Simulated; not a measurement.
An ordered 8-atom cell of Ga2PN on the zincblende lattice (P-4m2) at its r2SCAN geometry, run in a plane-wave code at 4 levels of theory. These are computed values for a non-magnetic cell that may be hypothetical; none is a measurement.

The PBE+SOC input:
```yaml
crystal:
  lattice:
    - [3.5528693493, 0.0, 0.0]
    - [0.0, 3.5528693493, 0.0]
    - [0.0, 0.0, 9.7217549207]
  atoms:
    - { symbol: "N", position: [0.5, 0.0, 0.0980006509] }
    - { symbol: Ga, position: [0.5, 0.5, 0.0] }
    - { symbol: "N", position: [0.0, 0.5, 0.9019993491] }
    - { symbol: Ga, position: [0.0, 0.0, 0.7973588758] }
    - { symbol: P, position: [0.5, 0.0, 0.6481950992] }
    - { symbol: Ga, position: [0.5, 0.5, 0.5] }
    - { symbol: P, position: [0.0, 0.5, 0.3518049008] }
    - { symbol: Ga, position: [0.0, 0.0, 0.2026411242] }
kpoints:
  mp_grid: { grid: [8, 8, 4] }
  band_path:
    path:
      - [0.0, 0.0, 0.0]
      - [0.0, 0.5, 0.0]
      - [0.5, 0.5, 0.0]
      - [0.0, 0.0, 0.5]
      - [0.0, 0.5, 0.5]
      - [0.5, 0.5, 0.5]
    npoints: 1
hamiltonian:
  xc: pbe
scf:
  occupations: { method: fermi_dirac, width: 0.02 }
  n_extra_bands: 12
magnetization:
  noncollinear: true
  spin_orbit: true
output:
  forces: true
  stress: true
  eigenvalues: true
  write_density: true
  write_potential: true
  elf: true
  volumetric_format: npy
```

Main results, then, where recorded, the levels near the gap in eV from the Fermi energy (columns number the bands from 0), one row a point of the path (Γ, X, M, Z, R, A):
```
Crystal: 8 atoms, lattice volume = 122.717 Å³
Symmetry: 8 space group operations + 8 with time reversal
Magnetic group: BNS 115.284 (UNI 944)
```
```
Basis set: ecut = 420 eV, 2389 PW (Γ)
k-points: 45 of 256 (time reversal used)
SCF 1 converged in 10 iterations: F = -17413.685388 eV  dr2 = 8.20e-8
Free energy (F): -17413.685388 eV
Fermi energy:    9.194109 eV
--- Forces (eV/Å), atoms counted from 1 ---
  atom   1  N       0.00000      0.00000      0.03467
  atom   2  Ga      0.00000      0.00000      0.00000
  atom   3  N       0.00000      0.00000    -0.03467
  atom   4  Ga      0.00000      0.00000    -0.00274
  atom   5  P       0.00000      0.00000    -0.01968
  atom   6  Ga      0.00000      0.00000      0.00000
  atom   7  P       0.00000      0.00000      0.01968
  atom   8  Ga      0.00000      0.00000      0.00274
--- Stress (GPa, compression-positive) ---
        3.779167       0.000000       0.000000
        0.000000       3.779167       0.000000
        0.000000       0.000000       3.864228
  P = ⅓ Tr σ = 3.8075 GPa (38.075 kbar)
```
```tsv
band_66	band_67	band_68	band_69	band_70	band_71	band_72	band_73	band_74	band_75	band_76	band_77
-1.007	-1.007	-0.328	-0.328	-0.295	-0.295	0.276	0.276	1.581	1.581	2.304	2.304
-1.846	-1.846	-0.718	-0.718	-0.694	-0.694	1.271	1.271	1.495	1.495	3.863	3.863
-3.324	-3.324	-3.312	-3.312	-3.293	-3.293	1.395	1.395	1.398	1.398	2.192	2.192
-1.553	-1.553	-0.459	-0.459	-0.438	-0.438	1.473	1.473	1.586	1.586	2.297	2.297
-2.546	-2.546	-0.720	-0.720	-0.697	-0.697	1.753	1.753	2.074	2.074	3.015	3.015
-3.714	-3.714	-3.654	-3.654	-3.616	-3.616	2.238	2.238	2.243	2.243	2.490	2.490
```

The PBE+SOC gap is direct at Γ: 0.57 eV.

Task: In the first input these blocks are replaced (the band path and keys that only write files left aside):
```yaml
hamiltonian:
  xc: r2scan
scf:
  occupations: { method: fixed }
  n_extra_bands: 6
```
(magnetization left out)
What comes out?

Result:
```
Basis set: ecut = 500 eV, 3107 PW (Γ)
k-points: 45 of 256 (time reversal used)
SCF 1 converged in 8 iterations: F = -17452.026955 eV  dr2 = 6.61e-8
Free energy (F): -17452.026955 eV
Fermi energy:    8.697397 eV
--- Forces (eV/Å), atoms counted from 1 ---
  atom   1  N       0.00000      0.00000      0.00126
  atom   2  Ga      0.00000      0.00000      0.00000
  atom   3  N       0.00000      0.00000    -0.00126
  atom   4  Ga      0.00000      0.00000      0.00801
  atom   5  P       0.00000      0.00000    -0.00122
  atom   6  Ga      0.00000      0.00000      0.00000
  atom   7  P       0.00000      0.00000      0.00122
  atom   8  Ga      0.00000      0.00000    -0.00801
--- Stress (GPa, compression-positive) ---
       -0.052357       0.000000       0.000000
        0.000000      -0.052357       0.000000
        0.000000       0.000000       0.060509
  P = ⅓ Tr σ = -0.0147 GPa (-0.147 kbar)
```
```tsv
band_33	band_34	band_35	band_36	band_37	band_38
-0.745	0.000	0.000	0.939	2.202	2.986
-1.608	-0.424	-0.403	1.921	2.176	4.634
-3.140	-3.140	-3.111	1.996	1.996	2.815
-1.299	-0.142	-0.142	2.082	2.184	2.979
-2.318	-0.426	-0.405	2.388	2.737	3.765
-3.518	-3.458	-3.458	2.840	2.840	3.118
```
The r2SCAN gap is direct at Γ: 0.94 eV. The mean stress is close to zero (-0.01 GPa).

Task: Another run on the same cell gave
```
Basis set: ecut = 420 eV, 2389 PW (Γ)
k-points: 12 of 32
SCF 1 stopped early in 5 iterations: F = -17413.179161 eV  dr2 = 1.82e-5
SCF 2 stopped early in 9 iterations: F = -17416.112731 eV  dr2 = 6.63e-6
hybrid outer 1: dexx = +3.914e-2 eV, tail = 1.24e-4 eV
SCF 3 converged in 6 iterations: F = -17416.111647 eV  dr2 = 9.39e-10
hybrid outer 2: dexx = +3.671e-6 eV, tail = 6.42e-8 eV, Δε = 3.93e-3 eV, ΔF = 5.61e-3 eV/Å
Free energy (F): -17416.111647 eV
Fermi energy:    8.393520 eV
--- Forces (eV/Å), atoms counted from 1 ---
  atom   1  N       0.00000      0.00000      0.02108
  atom   2  Ga      0.00000      0.00000      0.00000
  atom   3  N       0.00000      0.00000    -0.02108
  atom   4  Ga      0.00000      0.00000      0.10627
  atom   5  P       0.00000      0.00000      0.00697
  atom   6  Ga      0.00000      0.00000      0.00000
  atom   7  P       0.00000      0.00000    -0.00697
  atom   8  Ga      0.00000      0.00000    -0.10627
--- Stress (GPa, compression-positive) ---
        0.630504       0.000000       0.000000
        0.000000       0.630504       0.000000
        0.000000       0.000000       0.275801
  P = ⅓ Tr σ = 0.5123 GPa (5.123 kbar)
```
```tsv
band_33	band_34	band_35	band_36	band_37	band_38
-0.813	0.000	0.000	1.463	2.648	3.552
-1.731	-0.426	-0.417	2.512	2.743	5.303
-3.300	-3.300	-3.279	2.424	2.424	3.362
-1.368	-0.142	-0.142	2.565	2.698	3.538
-2.521	-0.428	-0.419	3.000	3.319	4.370
-3.717	-3.600	-3.600	3.313	3.313	3.684
```
Which level of theory and mesh gave it?

Result: It is HSE06, judged by the exchange loop and the size of the gap (a near hybrid could fit too), on 4×4×2; the blocks that differ from the first input, but for the band path:
```yaml
kpoints:
  mp_grid: { grid: [4, 4, 2] }
hamiltonian:
  xc: hse06
scf:
  occupations: { method: fixed }
  n_extra_bands: 6
```
(magnetization left out)
The HSE06 gap is direct at Γ: 1.46 eV. The mean pressure at these positions is +0.5 GPa, compression counted positive. (The program warns that its thresholds are loose for a hybrid's stress.)

PBE0. Against the first input these blocks differ (the band path and keys that only write files left aside):
```yaml
kpoints:
  mp_grid: { grid: [4, 4, 2] }
hamiltonian:
  xc: pbe0
scf:
  occupations: { method: fixed }
  n_extra_bands: 6
```
(magnetization left out)

```
Basis set: ecut = 420 eV, 2389 PW (Γ)
k-points: 12 of 32
SCF 1 stopped early in 5 iterations: F = -17413.177851 eV  dr2 = 1.75e-5
Exchange kernel: α = 0.2500, full range, Wigner–Seitz truncation, v(0) = 8439.1252 eV·Å³, q-mesh 4×4×2
SCF 2 stopped early in 8 iterations: F = -17416.761940 eV  dr2 = 8.01e-6
hybrid outer 1: dexx = +5.216e-2 eV, tail = 1.47e-4 eV
SCF 3 converged in 7 iterations: F = -17416.760965 eV  dr2 = 4.38e-10
hybrid outer 2: dexx = +5.465e-6 eV, tail = 8.30e-8 eV, Δε = 2.93e-3 eV, ΔF = 5.31e-3 eV/Å
SCF 4 converged in 2 iterations: F = -17416.760965 eV  dr2 = 9.97e-10
hybrid outer 3: dexx = +2.498e-9 eV, tail = 2.48e-9 eV, Δε = 7.79e-5 eV, ΔF = 9.33e-5 eV/Å
Free energy (F): -17416.760965 eV
Fermi energy:    8.029194 eV
--- Forces (eV/Å), atoms counted from 1 ---
  atom   1  N       0.00000      0.00000      0.02310
  atom   2  Ga      0.00000      0.00000      0.00000
  atom   3  N       0.00000      0.00000    -0.02310
  atom   4  Ga      0.00000      0.00000      0.09425
  atom   5  P       0.00000      0.00000      0.00894
  atom   6  Ga      0.00000      0.00000      0.00000
  atom   7  P       0.00000      0.00000    -0.00894
  atom   8  Ga      0.00000      0.00000    -0.09425
--- Stress (GPa, compression-positive) ---
        0.397677       0.000000       0.000000
        0.000000       0.397677       0.000000
        0.000000       0.000000       0.085332
  P = ⅓ Tr σ = 0.2936 GPa (2.936 kbar)
```
```tsv
band_33	band_34	band_35	band_36	band_37	band_38
-0.799	0.000	0.000	2.142	3.361	4.265
-1.737	-0.435	-0.427	3.210	3.443	6.028
-3.321	-3.321	-3.303	3.124	3.124	4.071
-1.386	-0.146	-0.146	3.273	3.400	4.246
-2.544	-0.437	-0.430	3.707	4.029	5.085
-3.752	-3.629	-3.629	4.026	4.026	4.401
```

With PBE0 the gap is 2.14 eV and direct, at Γ. The mean stress, +0.3 GPa, is small, and the program warns that its thresholds are loose for a hybrid's stress.

Small level splittings and stresses of the hybrids carry the error of their coarser meshes.

Totals of different functionals, or with and without spin-orbit coupling, can't be compared.

Only the levels marked +SOC include spin-orbit coupling.

The meshes of the hybrids are coarse, so their gaps aren't converged to the digits shown.

Time and hardware: 7 timed runs behind this (inputs of 8 atoms) took 16 to 82 s of wall time each (median 42 s), on 2 threads of AMD EPYC 7R13 (Zen 3), plus one NVIDIA H100 GPU for 3 of the runs. Of these: PBE band structure, 16 s on 2 threads; r2SCAN single point, 21 s on 2 threads; r2SCAN relaxation, 42 s on 2 threads; PBE0 single point, 51 s on one NVIDIA H100 GPU, with 2 threads; PBE relaxation, 73 s on 2 threads; HSE06 single point, 82 s on one NVIDIA H100 GPU, with 2 threads. The times give a sense of scale, and aren't a controlled comparison. The hosts were shared, and the program was a development build.
